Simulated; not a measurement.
All numbers below come from DFT PBE, scalar-relativistic, plane waves, PAW. Cutoff 420 eV, Γ-centred meshes of about 0.25 Å⁻¹ or finer for metals and 0.3 Å⁻¹ for insulators (2π included), Gaussian smearing. No spin polarisation.

All energies are static (0 K, no zero-point motion).

Two forms of La3NO2 were relaxed alike.

A. Space group Cmmm (No. 65), orthorhombic, a = 5.271 Å, b = 11.614 Å, c = 3.795 Å. La on a site of symmetry m2m has 1 O at 2.39 Å, 2 N at 2.58 Å and 2 O at 2.64 Å; La on a site of symmetry mmm is surrounded by 4 O at 2.53 Å and 2 N at 2.64 Å; around N lie 6 La at 2.58–2.64 Å; around O lie 5 La at 2.39–2.64 Å.

B. Space group P-3m1 (No. 164), trigonal, a = 3.780 Å, c = 9.914 Å. La on a site of symmetry -3m has 6 O at 2.47 Å; La on a site of symmetry 3m is surrounded by 1 O at 2.37 Å and 3 N at 2.62 Å; N has 6 La at 2.62 Å; O has 4 La at 2.37–2.47 Å.

Task: Which form is favoured at zero pressure, and by what margin per atom?

Result: A is lower, by 6 meV/atom. A has space group Cmmm (No. 65), 19.4 Å³/atom and no gap on its mesh; B has space group P-3m1 (No. 164), 20.4 Å³/atom and no gap. Counting N or O atoms around La (for each partner element, those within 1.25 times its shortest distance or 1.15 times the sum of covalent radii, where it is the nearest in units of that sum or under 1.3; a slash parts the counts of unlike sites), A has La 5/6 and B has La 4/6. The denser one is the lower, and pressure would at first widen the difference. Both come from trial cells of a structure search, whose lowest cell (Immm, 17.7 Å³/atom) lies 92 meV/atom below the lower of the two.

For metals, differences of a few meV/atom aren't resolved. Cells relaxed within their symmetry can be saddle points. Some candidate types were left out of the draw beforehand, so a known form may be missing.

Cost: 3 of the runs behind this (PBE cell relaxation; inputs of 6 atoms) needed 33 to 70 s of wall time each, on one thread of AMD EPYC 9R45 (Zen 5). Launch command: `dft run input.yaml --threads 1 --pin off --max-ram 2560MiB --backend cpu --events-out ev --progress --plain --runs-dir out`. The hosts were shared with other jobs. The program was a development build.
